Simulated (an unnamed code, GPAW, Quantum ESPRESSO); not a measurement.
# Photoemission of NH2 on a SiC sheet in every 8 sites, part 6 of 9

Wanted: the XPS lines and the band structure of NH2 on a SiC sheet in every 8 sites.

unnamed code, Quantum ESPRESSO 7.5 and GPAW 26.7.0; DFT, PBE, plane-wave PAW, default files, scalar-relativistic (the session's first sound run).

So far. Step 4 (Bands, DOS and potential): The largest force component on a free atom is 0.011 eV/Å, so the atoms are at rest for these settings too. At the Fermi level the DOS is 1.15 states/eV a cell, and on the broadened curves Si 3p holds 68 % of the total there.

## 7. Projected DOS and spectra

Level of this step: DFT, PBE, plane waves, ultrasoft GBRV pseudopotentials, scalar-relativistic (Quantum ESPRESSO).

projwfc.x splits the states by atom and shell, which the spectra need, since each shell has its own cross section.

Contents of projwfc.in:

```
&projwfc
  prefix = 'pes'
  outdir = './tmp'
  filpdos = 'pes'
  ngauss = 0
  degauss = 0.01102
  DeltaE = 0.05
  Emin = -31.1
  Emax = 10.9
/
```

The run is started by

```bash
$ OMP_NUM_THREADS=1 mpirun -n 8 projwfc.x -in projwfc.in > projwfc.out
```

The program printed:

```text
[banner, memory and clock lines left out]
Program PROJWFC v.7.5 starts

          URL

     ./tmp/pes.save/

     IMPORTANT: XC functional enforced from input :
     Exchange-correlation= PBE
                           (   1   4   3   4   0   0   0)
     Any further DFT definition will be discarded
     Please, verify this is what you really want

     negative rho (up, down):  7.972E-04 8.289E-04

     Adding external electric field

     Computed dipole along edir(3) :
        Dipole                0.1985 Ry au,          0.5045 Debye
        Dipole field          0.0007 Ry au,

        Potential amp.       -0.0404 Ry
        Total length         29.7550 bohr

     Adding external electric field

     Computed dipole along edir(3) :
        Dipole                0.1985 Ry au,          0.5045 Debye
        Dipole field          0.0007 Ry au,

        Potential amp.       -0.0404 Ry
        Total length         29.7550 bohr

     Gaussian broadening (read from input): ngauss,degauss=   0    0.011020

     Calling projwave ....
     one sub-group per band group will be used

     linear algebra parallelized on   4 procs

  Problem Sizes
  natomwfc =           38
  nx       =           19
  nbnd     =           33
  nkstot   =          148
  npwx     =         1995
  nkb      =          116

     Atomic states used for projection
     (read from pseudopotential files):

     state #   1: atom   1 (H  ), wfc  1 (l=0 m= 1)
     state #   2: atom   2 (H  ), wfc  1 (l=0 m= 1)
     state #   3: atom   3 (N  ), wfc  1 (l=0 m= 1)
     state #   4: atom   3 (N  ), wfc  2 (l=1 m= 1)
     state #   5: atom   3 (N  ), wfc  2 (l=1 m= 2)
     state #   6: atom   3 (N  ), wfc  2 (l=1 m= 3)
     state #   7: atom   4 (C  ), wfc  1 (l=0 m= 1)
     state #   8: atom   4 (C  ), wfc  2 (l=1 m= 1)
     state #   9: atom   4 (C  ), wfc  2 (l=1 m= 2)
     state #  10: atom   4 (C  ), wfc  2 (l=1 m= 3)
     state #  11: atom   5 (C1 ), wfc  1 (l=0 m= 1)
     state #  12: atom   5 (C1 ), wfc  2 (l=1 m= 1)
     state #  13: atom   5 (C1 ), wfc  2 (l=1 m= 2)
     state #  14: atom   5 (C1 ), wfc  2 (l=1 m= 3)
     state #  15: atom   6 (Si ), wfc  1 (l=0 m= 1)
     state #  16: atom   6 (Si ), wfc  2 (l=1 m= 1)
     state #  17: atom   6 (Si ), wfc  2 (l=1 m= 2)
     state #  18: atom   6 (Si ), wfc  2 (l=1 m= 3)
     state #  19: atom   7 (Si1), wfc  1 (l=0 m= 1)
     state #  20: atom   7 (Si1), wfc  2 (l=1 m= 1)
     state #  21: atom   7 (Si1), wfc  2 (l=1 m= 2)
     state #  22: atom   7 (Si1), wfc  2 (l=1 m= 3)
     state #  23: atom   8 (C1 ), wfc  1 (l=0 m= 1)
     state #  24: atom   8 (C1 ), wfc  2 (l=1 m= 1)
     state #  25: atom   8 (C1 ), wfc  2 (l=1 m= 2)
     state #  26: atom   8 (C1 ), wfc  2 (l=1 m= 3)
     state #  27: atom   9 (C1 ), wfc  1 (l=0 m= 1)
     state #  28: atom   9 (C1 ), wfc  2 (l=1 m= 1)
     state #  29: atom   9 (C1 ), wfc  2 (l=1 m= 2)
     state #  30: atom   9 (C1 ), wfc  2 (l=1 m= 3)
     state #  31: atom  10 (Si1), wfc  1 (l=0 m= 1)
     state #  32: atom  10 (Si1), wfc  2 (l=1 m= 1)
     state #  33: atom  10 (Si1), wfc  2 (l=1 m= 2)
     state #  34: atom  10 (Si1), wfc  2 (l=1 m= 3)
     state #  35: atom  11 (Si1), wfc  1 (l=0 m= 1)
     state #  36: atom  11 (Si1), wfc  2 (l=1 m= 1)
     state #  37: atom  11 (Si1), wfc  2 (l=1 m= 2)
     state #  38: atom  11 (Si1), wfc  2 (l=1 m= 3)

 k =   0.0000000000  0.0000000000  0.0000000000
==== e(   1) =   -19.86386 eV ====
     psi = 0.525*[#   3]+0.129*[#   7]+0.096*[#   1]+0.096*[#   2]+0.059*[#   8]
          +0.014*[#   5]+0.009*[#   4]+0.007*[#  31]+0.007*[#  35]+0.007*[#  19]
          +0.007*[#  34]+0.005*[#  37]+0.005*[#  21]+0.005*[#   6]+0.004*[#  20]
          +0.004*[#  32]+0.004*[#  36]+0.002*[#  22]+0.002*[#  38]+0.001*[#  11]
          +0.001*[#  23]+0.001*[#  27]
    |psi|^2 = 0.990
==== e(   2) =   -16.04984 eV ====
     psi = 0.135*[#  11]+0.132*[#  23]+0.132*[#  27]+0.129*[#  15]+0.107*[#  31]
          +0.107*[#  35]+0.103*[#  19]+0.057*[#   7]+0.030*[#   3]+0.027*[#   8]
          +0.013*[#   4]+0.006*[#   1]+0.006*[#   2]+0.003*[#   5]+0.001*[#  34]

    |psi|^2 = 0.992
==== e(   3) =   -13.49525 eV ====
     psi = 0.328*[#   7]+0.126*[#   4]+0.066*[#  34]+0.060*[#  15]+0.052*[#  37]
          +0.047*[#  21]+0.043*[#  23]+0.043*[#  27]+0.041*[#   3]+0.029*[#  11]
          +0.027*[#   1]+0.027*[#   2]+0.016*[#  22]+0.015*[#   8]+0.014*[#  38]
          +0.014*[#   5]+0.005*[#  31]+0.005*[#  35]+0.005*[#   6]+0.004*[#  30]
          +0.004*[#  13]+0.004*[#  25]+0.003*[#  32]+0.003*[#  36]+0.002*[#  20]
          +0.002*[#  19]+0.001*[#  14]+0.001*[#   9]
    |psi|^2 = 0.989
==== e(   4) =   -13.25401 eV ====
     psi = 0.387*[#  11]+0.103*[#  23]+0.090*[#  17]+0.088*[#  33]+0.079*[#  38]
          +0.078*[#  27]+0.072*[#  19]+0.025*[#  18]+0.018*[#  35]+0.014*[#  31]
          +0.006*[#  37]+0.006*[#  21]+0.005*[#  29]+0.004*[#  26]+0.004*[#   9]
          +0.004*[#  34]+0.004*[#  22]+0.001*[#  10]
    |psi|^2 = 0.991
==== e(   5) =   -13.24591 eV ====
     psi = 0.296*[#  27]+0.270*[#  23]+0.091*[#  18]+0.080*[#  22]+0.057*[#  31]
          +0.052*[#  35]+0.029*[#  37]+0.028*[#  21]+0.025*[#  17]+0.024*[#  33]
          +0.011*[#  38]+0.010*[#  34]+0.005*[#  14]+0.004*[#  10]+0.002*[#  13]
          +0.002*[#  25]+0.002*[#  29]+0.001*[#   9]
    |psi|^2 = 0.991
==== e(   6) =   -10.89581 eV ====
     psi = 0.150*[#   6]+0.148*[#  10]+0.095*[#  14]+0.094*[#  35]+0.093*[#  31]
          +0.051*[#   5]+0.050*[#   9]+0.038*[#   2]+0.038*[#   1]+0.032*[#  13]
          +0.031*[#  29]+0.030*[#  25]+0.029*[#  22]+0.025*[#  18]+0.013*[#  37]
          +0.011*[#  33]+0.010*[#  26]+0.010*[#  21]+0.010*[#  30]+0.008*[#  17]
[...]
+0.002*[#  36]
    |psi|^2 = 0.987
==== e(   7) =   -10.50194 eV ====
     psi = 0.233*[#  19]+0.176*[#  26]+0.134*[#  29]+0.129*[#   9]+0.044*[#  10]
[...]
|psi|^2 = 0.992
==== e(   8) =   -10.40079 eV ====
     psi = 0.198*[#  15]+0.159*[#  13]+0.158*[#  25]+0.148*[#  30]+0.057*[#  31]
[...]
|psi|^2 = 0.992
==== e(   9) =    -9.26727 eV ====
     psi = 0.311*[#   6]+0.107*[#   5]+0.105*[#   1]+0.105*[#   2]+0.082*[#  14]
[...]
|psi|^2 = 0.989
==== e(  10) =    -8.86824 eV ====
     psi = 0.329*[#   8]+0.309*[#   4]+0.042*[#  34]+0.038*[#  21]+0.037*[#   5]
[...]
+0.004*[#  27]+0.003*[#  20]+0.002*[#   7]+0.001*[#  17]
    |psi|^2 = 0.990
==== e(  11) =    -6.19958 eV ====
     psi = 0.160*[#   9]+0.151*[#   5]+0.111*[#  20]+0.055*[#  10]+0.052*[#  26]
[...]
+0.005*[#  32]+0.002*[#   8]+0.001*[#   7]
[...]
+0.001*[#   4]+0.002*[#  17]
[...]
+0.002*[#  13]+0.001*[#  25]
[...]
+0.003*[#  25]+0.003*[#   8]+0.002*[#  13]+0.001*[#   4]
[...]
+0.003*[#  30]+0.003*[#  13]+0.002*[#   6]+0.002*[#  29]
[...]
+0.001*[#  16]
[...]
+0.003*[#  19]+0.003*[#   5]+0.003*[#  14]
[...]
+0.001*[#  34]
[...]
+0.001*[#  21]
[...]
+0.001*[#  13]
[...]
+0.001*[#  23]+0.001*[#  27]
[...]
k =   0.0000000000  0.0962250449  0.0000000000
[...]
+0.001*[#  23]+0.001*[#  27]
[...]
+0.003*[#  38]+0.003*[#   5]+0.002*[#  18]
[...]
+0.001*[#   9]
[...]
+0.001*[#  33]
[...]
+0.004*[#  27]+0.002*[#  14]+0.002*[#  26]+0.001*[#   7]
[...]
+0.002*[#  19]+0.001*[#   8]
[...]
+0.001*[#  27]+0.001*[#  32]
[...]
+0.001*[#  17]+0.001*[#  23]+0.001*[#  33]
[...]
+0.001*[#  23]
[...]
+0.001*[#  12]
[...]
+0.004*[#  36]+0.003*[#   8]+0.001*[#   7]
[...]
+0.002*[#   1]+0.001*[#   3]
[...]
+0.001*[#  11]+0.001*[#  23]
[...]
+0.002*[#  24]+0.002*[#  27]
[...]
+0.001*[#  15]+0.001*[#  11]+0.001*[#  27]
[...]
+0.001*[#   8]+0.001*[#  20]+0.001*[#  31]+0.001*[#  35]
[...]
+0.004*[#  32]+0.004*[#   4]+0.003*[#  34]+0.001*[#  37]
[...]
+0.001*[#   8]+0.001*[#  31]+0.001*[#  36]
[...]
+0.002*[#  11]+0.001*[#  25]+0.001*[#  30]
[...]
+0.001*[#   2]
[...]
+0.001*[#   3]+0.001*[#   9]+0.001*[#  24]
[...]
+0.003*[#  24]+0.002*[#  32]+0.001*[#  13]+0.001*[#  34]
[...]
+0.001*[#  19]
[...]
+0.001*[#   4]+0.002*[#  30]+0.001*[#   3]+0.001*[#  10]
[...]
+0.002*[#  30]+0.001*[#  12]+0.001*[#  14]+0.001*[#  25]
[...]
+0.002*[#  25]+0.001*[#  27]+0.001*[#  29]+0.001*[#  23]
[...]
+0.001*[#  28]+0.001*[#  33]
[...]
k =   0.0000000000  0.1924500897  0.0000000000
[...]
+0.002*[#  14]+0.002*[#  26]+0.001*[#   6]
[...]
+0.001*[#  33]
[...]
+0.003*[#   7]+0.002*[#  27]+0.002*[#  14]+0.002*[#  26]
[...]
+0.001*[#  32]
[...]
+0.003*[#  32]+0.002*[#  33]+0.002*[#  17]+0.002*[#   1]
[...]
+0.001*[#  27]
[...]
+0.001*[#  23]+0.001*[#  36]+0.001*[#  31]+0.001*[#  15]
[...]
+0.001*[#  37]
[...]
+0.001*[#   7]+0.001*[#  13]
[...]
+0.002*[#  24]+0.001*[#   3]
[...]
+0.002*[#  37]+0.002*[#  28]+0.001*[#   1]+0.001*[#  34]
[...]
k =   0.0000000000  0.2886751346  0.0000000000
[...]
k =   0.0000000000  0.3849001795  0.0000000000
[...]
k =   0.0000000000  0.4811252244  0.0000000000
[...]
+0.008*[#   2]+0.004*[#   5]+0.002*[#   6]
[...]
+0.003*[#  16]+0.003*[#  17]
[...]
+0.002*[#   6]+0.002*[#   5]+0.002*[#  25]
[...]
+0.002*[#   4]
[...]
[... cut ...]
]+0.015*[#  38]+0.013*[#  10]
[...]
+0.003*[#  17]+0.002*[#  34]+0.002*[#  27]+0.002*[#  18]
[...]
+0.002*[#   9]+0.002*[#  26]
[...]
+0.004*[#  34]+0.004*[#  15]+0.002*[#  30]+0.001*[#  29]
[...]
+0.002*[#  24]+0.001*[#   8]+0.001*[#  15]+0.001*[#  37]
[...]
+0.002*[#  23]+0.001*[#  22]+0.001*[#  26]
[...]
+0.001*[#  15]
[...]
+0.002*[#  25]+0.002*[#   2]+0.001*[#  37]
[...]
k =  -0.5000000000 -0.0962250449  0.0000000000
[...]
+0.002*[#  26]+0.001*[#  38]
[...]
+0.002*[#   6]
[...]
+0.002*[#   6]
[...]
+0.001*[#  36]+0.001*[#  20]
[...]
+0.001*[#  12]
[...]
+0.001*[#  18]
[...]
+0.001*[#   3]+0.001*[#  37]+0.001*[#  36]
[...]
+0.002*[#  28]+0.001*[#   1]+0.001*[#  36]
[...]
+0.002*[#  22]+0.001*[#  36]
[...]
+0.001*[#  12]
[...]
+0.002*[#  32]+0.002*[#   3]+0.002*[#  16]
[...]
+0.001*[#  21]
[...]
+0.001*[#  11]+0.001*[#  17]+0.001*[#   2]+0.001*[#  25]
[...]
+0.001*[#  23]+0.001*[#   3]
[...]
+0.001*[#  23]+0.001*[#  18]
[...]
+0.002*[#  31]+0.002*[#  35]+0.002*[#   8]+0.002*[#   2]
    |psi|^2 = 0.981
==== e(  20) =    -0.83113 eV ====
     psi = 0.372*[#  36]+0.134*[#  20]+0.084*[#  16]+0.064*[#  24]+0.047*[#  32]
[...]
+0.003*[#  29]+0.003*[#  23]+0.002*[#  14]
    |psi|^2 = 0.963
==== e(  21) =     0.39359 eV ====
     psi = 0.266*[#  32]+0.216*[#  20]+0.110*[#  16]+0.055*[#  36]+0.044*[#  24]
[...]
|psi|^2 = 0.955
==== e(  22) =     1.23175 eV ====
     psi = 0.075*[#  19]+0.074*[#  31]+0.060*[#  35]+0.050*[#  20]+0.050*[#  32]
[...]
+0.001*[#  13]+0.001*[#  22]
    |psi|^2 = 0.737
==== e(  23) =     1.81445 eV ====
     psi = 0.096*[#   2]+0.074*[#  16]+0.046*[#  24]+0.037*[#   3]+0.034*[#  19]
[...]
+0.003*[#  17]+0.003*[#  14]+0.002*[#  28]+0.002*[#  34]
    |psi|^2 = 0.660
==== e(  24) =     2.29648 eV ====
     psi = 0.181*[#  16]+0.085*[#  24]+0.068*[#  15]+0.067*[#  32]+0.056*[#  12]
[...]
+0.003*[#  21]+0.003*[#  38]+0.002*[#  25]+0.001*[#  14]
    |psi|^2 = 0.757
==== e(  25) =     2.34392 eV ====
     psi = 0.097*[#  16]+0.070*[#  28]+0.058*[#  35]+0.038*[#  20]+0.035*[#   1]
[...]
+0.012*[#  25]+0.011*[#  17]+0.011*[#  21]+0.010*[#  23]+0.009*[#  11]
          +0.009*[#  38]+0.007*[#  18]+0.007*[#  24]+0.006*[#  34]+0.006*[#  26]
          +0.004*[#  13]+0.003*[#   6]+0.002*[#  10]+0.002*[#  29]+0.001*[#  32]

    |psi|^2 = 0.708
==== e(  26) =     2.89134 eV ====
     psi = 0.073*[#  15]+0.029*[#  36]+0.023*[#  23]+0.023*[#  37]+0.023*[#  33]
          +0.023*[#   1]+0.018*[#  19]+0.018*[#   2]+0.018*[#  22]+0.015*[#  25]
          +0.014*[#  32]+0.012*[#  27]+0.011*[#   7]+0.010*[#   6]+0.008*[#   9]
          +0.008*[#  26]+0.008*[#  24]+0.008*[#  12]+0.007*[#  30]+0.006*[#  14]
          +0.006*[#  34]+0.005*[#  16]+0.005*[#  18]+0.005*[#  17]+0.005*[#  29]
          +0.004*[#  13]+0.005*[#  20]+0.004*[#  31]+0.004*[#   8]+0.004*[#  38]
          +0.002*[#  21]+0.002*[#  10]+0.001*[#  35]+0.001*[#   4]
    |psi|^2 = 0.408
==== e(  27) =     3.12456 eV ====
     psi = 0.034*[#   1]+0.029*[#  31]+0.020*[#  17]+0.020*[#  11]+0.019*[#  16]
          +0.019*[#  19]+0.019*[#  38]+0.016*[#  35]+0.014*[#  32]+
```

This step gave:

| Quantity | Value |
| --- | --- |
| share of occupied states in no projected shell | 0.0106 of the occupied states in the window |
| DOS at the Fermi level | 1.066 states/eV/cell |

(Continued in part 7 of 9.)

[Logs are printed without paths, hosts, clocks, repeated set-up lines and the standing remarks that a program may print on its own settings, such as how far it seeks lower states.]

[Hosts, paths, dates, database ids (printed as entryN), source tags and the programs' standing remarks are cut or masked in the printed files.]

[Maps of the electrostatic potential energy from the unnamed code leave out the sawtooth potential of an applied field or a dipole correction, so their vacuum need not be flat; work functions include it.]
